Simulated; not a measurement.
Computed with DFT PBE, scalar-relativistic, plane waves, PAW. All cells share a 420 eV cutoff and Γ-centred k meshes spaced at most about 0.3 Å⁻¹ (about 0.25 or finer for metals, 2π included). No spin polarisation.

All energies are static (0 K, no zero-point motion).

Compare these two cells of NbPdSe₄, each relaxed at this level.

A.

```
Nb Pd Se
1.0
     3.60735    0.00000    0.00000
    -1.80368    3.12406    0.00000
     0.00000    0.00000   13.23476
Nb Pd Se
1 1 4
Cartesian
  0.0000 0.0000 6.6174
  0.0000 0.0000 0.0000
  0.0000 2.0827 11.8475
  0.0000 2.0827 5.0009
  1.8037 1.0414 8.2338
  1.8037 1.0414 1.3872
```

B.

```
Nb Pd Se
1.0
     4.42458    0.00000    0.00000
     0.00000    4.42458    0.00000
     0.00000    0.00000    6.43391
Nb Pd Se
1 1 4
Direct
  0.50000 0.50000 0.50000
  0.00000 0.00000 0.00000
  0.50000 0.00000 0.74665
  0.00000 0.50000 0.25335
  0.50000 0.00000 0.25335
  0.00000 0.50000 0.74665
```

Problem. Which would you expect to be lower, and how large is the difference?

Solution. A is lower, by 259 meV/atom. A has Nb and Pd ordered on cadmium iodide sites, space group P-3m1 (No. 164), 24.9 Å³/atom and no gap on its mesh; B has Nb and Pd ordered on fluorite sites, space group P4/mmm (No. 123), 21.0 Å³/atom and no gap. Counting Se atoms around Nb and Pd (those within 1.25 times the shortest such distance or 1.15 times the sum of covalent radii), A has Nb 6, Pd 6 and B has Nb 8, Pd 8. In A, Nb has 6 Se at 2.64 Å; Pd has 6 Se at 2.50 Å; around Se on its first site lie 3 Pd at 2.50 Å; 1 more site not described. In B, Nb is surrounded by 8 Se at 2.72 Å; Pd has 8 Se at 2.75 Å; Se has 2 Nb at 2.72 Å, 2 Pd at 2.75 Å and 6 Se at 3.13–3.26 Å. Both come from invented guesses.

Weakly bound directions are ill-defined at this level, which has no dispersion term (P-3m1), and this can change margins and order among such cells. In P-3m1, P4/mmm an odd number of electrons in the primitive cell allows no gap without spin; a larger cell or a magnetic state could open one. A magnetic state wasn't ruled out in cells without spin, among them P-3m1, P4/mmm. Cells relaxed within their symmetry can be saddle points.
